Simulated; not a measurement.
**GeF2: computed DOS**

```cif
data_structure
_symmetry_space_group_name_H-M 'Fm-3m'
_symmetry_Int_Tables_number 225
_cell_length_a 5.5408
_cell_length_b 5.5408
_cell_length_c 5.5408
_cell_angle_alpha 90.000
_cell_angle_beta 90.000
_cell_angle_gamma 90.000
_cell_volume 170.10
loop_
_atom_site_label
_atom_site_type_symbol
_atom_site_symmetry_multiplicity
_atom_site_Wyckoff_symbol
_atom_site_fract_x
_atom_site_fract_y
_atom_site_fract_z
_atom_site_occupancy
Ge1 Ge 4 a 0.00000 0.00000 0.00000 1
F1 F 8 c 0.25000 0.75000 0.75000 1
```

The runs use the primitive cell with vectors (0.000, 2.770, 2.770), (2.770, 0.000, 2.770), (2.770, 2.770, 0.000) Å, to which the k mesh refers.

The structure comes from a relaxation in the same program, started in the fluorite type, and has space group Fm-3m. Whether it is a known phase or the ground state wasn't checked.

The calculation used DFT, PBE, all-electron LAPW, scalar-relativistic.

Numerical set-up: a Γ-centred 11×11×11 k mesh, Fermi–Dirac smearing of 0.03 eV, basis error target 0.5 meV/atom, no spin polarisation.

States per eV and cell, averaged over 0.4 eV, from -7.1 to 5.1 eV, with energies (bin centres) from the valence-band top; empty bins are left out. The partial columns, the largest 3 alone, are projections on Löwdin-orthogonalised atomic shells (those that the program's projection atoms carry: the occupied ones and, for some elements, an empty d or f shell; other empty shells have no column), summed over atoms of an element. Weights on diffuse s and p shells depend on that basis and aren't pure angular character.

| E (eV) | total | F 2p | Ge 4p | Ge 4s |
| --- | --- | --- | --- | --- |
| -7.0 | 1.94 | 0.81 | 0.00 | 1.12 |
| -6.6 | 1.69 | 0.64 | 0.00 | 1.01 |
| -6.2 | 0.74 | 0.26 | 0.00 | 0.46 |
| -5.8 | 0.36 | 0.11 | 0.00 | 0.23 |
| -5.4 | 0.18 | 0.04 | 0.00 | 0.13 |
| -5.0 | 0.08 | 0.01 | 0.00 | 0.06 |
| -4.6 | 1.71 | 1.36 | 0.33 | 0.01 |
| -4.2 | 3.02 | 2.48 | 0.50 | 0.00 |
| -3.8 | 3.84 | 3.29 | 0.50 | 0.01 |
| -3.4 | 3.03 | 2.67 | 0.32 | 0.00 |
| -3.0 | 2.58 | 2.36 | 0.18 | 0.01 |
| -2.6 | 3.84 | 3.68 | 0.12 | 0.01 |
| -2.2 | 5.61 | 5.51 | 0.06 | 0.01 |
| -1.8 | 1.52 | 1.49 | 0.01 | 0.01 |
| -1.4 | 0.21 | 0.15 | 0.01 | 0.04 |
| -1.0 | 0.42 | 0.28 | 0.01 | 0.11 |
| -0.6 | 0.94 | 0.60 | 0.02 | 0.30 |
| -0.2 | 3.30 | 2.00 | 0.01 | 1.26 |
| 3.8 | 0.14 | 0.00 | 0.12 | 0.00 |
| 4.2 | 0.64 | 0.03 | 0.52 | 0.02 |
| 4.6 | 1.48 | 0.14 | 1.16 | 0.05 |
| 5.0 | 2.46 | 0.36 | 1.87 | 0.04 |

**Question.** Which of the resolved shells contributes most in the top eV of the valence band?

**Answer.** F 2p, with 62 % of all states there; Ge 4s follows with 36 %.

Time and hardware: the run behind this (3 atoms in its input) took 21 s of wall time on one thread (processor not recorded). Command: `dft run input.yaml --threads 1 --pin off --max-ram 3072MiB --backend cpu --events-out ev --progress --plain --runs-dir out`. The program was a development build.
